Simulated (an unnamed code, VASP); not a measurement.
# Zn in VASP and in the unnamed code

```xyz
1
Lattice="-1.4931 1.4931 1.4931 1.4931 -1.4931 1.4931 1.4931 1.4931 -1.4931" Properties=species:S:1:pos:R:3 pbc="T T T"
Zn    0.0000    0.0000    0.0000
```

Alike in both runs: task relaxation of cell and atoms; functional PBE; k mesh 17 × 17 × 17; occupations fermi-dirac, width 0.05 eV; no spin polarisation.

```csv
,VASP,unnamed code
version,VASP 6.6.1,unnamed code
potentials or method,"VASP PAW PBE potentials, release 64 (Zn)","PAW with the unnamed code's default frozen-core files, scalar-relativistic"
plane-wave cutoff (eV),600,420
valence electrons in the cell,12,12
```

|  | VASP | unnamed code | unnamed code less VASP |
| --- | --- | --- | --- |
| relaxed volume (Å³/atom) | 15.44 | 15.37 | -0.063 |
| relaxed cell length with the largest relative difference (Å) | 2.717 | 2.713 | -0.0037 |
| energy change over the relaxation (meV/atom) | -78 | -74 | +4.0 |

Caveats: the volume moved by over 15 % (VASP).

Time and hardware:

- unnamed code: 7.9 s of wall time on 1 thread of an Arm Neoverse V2, started by `dft run input.yaml --threads 1 --pin off --max-ram 2048MiB --backend cpu --events-out ev --progress --plain --runs-dir out`.

Each time is that of a single run on a shared host, so it is rough. The unnamed code's time covers its whole relaxation, of 6 steps. The unnamed code was a development build. These times show the scale of the cost.
